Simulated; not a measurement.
All numbers below come from an electronic-structure code, DFT PBE, scalar-relativistic, plane waves, PAW. Settings: cutoff 420 eV, Γ-centred meshes spaced at most about 0.3 Å⁻¹, and about 0.25 Å⁻¹ or finer for metals (2π included), Gaussian smearing. No spin polarisation.

These are static total energies at zero pressure.

Question: Order these relaxed structures of CaGe3N by energy, lowest first, with the energy over the lowest of them.
A.

```
Ca Ge N
1.0
     3.04870   -3.81076    0.00000
     3.04870    3.81076    0.00000
     0.00000    0.00000    4.09449
Ca Ge N
1 3 1
Direct
  0.50000 0.50000 0.50000
  0.00000 0.00000 0.50000
  0.50000 0.00000 0.00000
  0.00000 0.50000 0.00000
  0.00000 0.00000 0.00000
```

B.

```
Ca Ge N
1.0
     4.29679    0.00000    0.00000
    -2.14839    3.72113    0.00000
     0.00000    0.00000    6.36477
Ca Ge N
1 3 1
Cartesian
  0.0000 0.0000 0.0000
  0.0000 2.4808 4.3892
  0.0000 2.4808 1.9755
  0.0000 0.0000 3.1824
  2.1484 1.2404 3.1824
```

Answer: A (0 meV/atom), B (337 meV/atom). Forms: A Cmmm; B P-6m2. Counting Ca or Ge atoms around N (for each partner element, those within 1.25 times its shortest distance or 1.15 times the sum of covalent radii, where it is the nearest in units of that sum or under 1.3; a plus sign parts groups by distance over the sum of covalent radii; the shortest distance is added where it exceeds 1.18 times the sum of covalent radii): A has N 2+4; B has N 9 from 2.5 Å. B holds Ge–Ge pairs (shortest 2.41 Å); in A the shortest Ge–Ge distance is 3.05 Å. Both come from invented guesses. The lowest form computed isn't among them: it has space group Pm (No. 6), 20.1 Å³/atom and lies 0.51 eV/atom below the best shown. Even the lowest of the cells shown lies +0.32 eV/atom against the elements.

A magnetic state wasn't ruled out in cells without spin, among them Cmmm, P-6m2. Cells relaxed within their symmetry can be saddle points. Some structure types and database cells were kept out of the candidates from the start, so a known form may be missing.
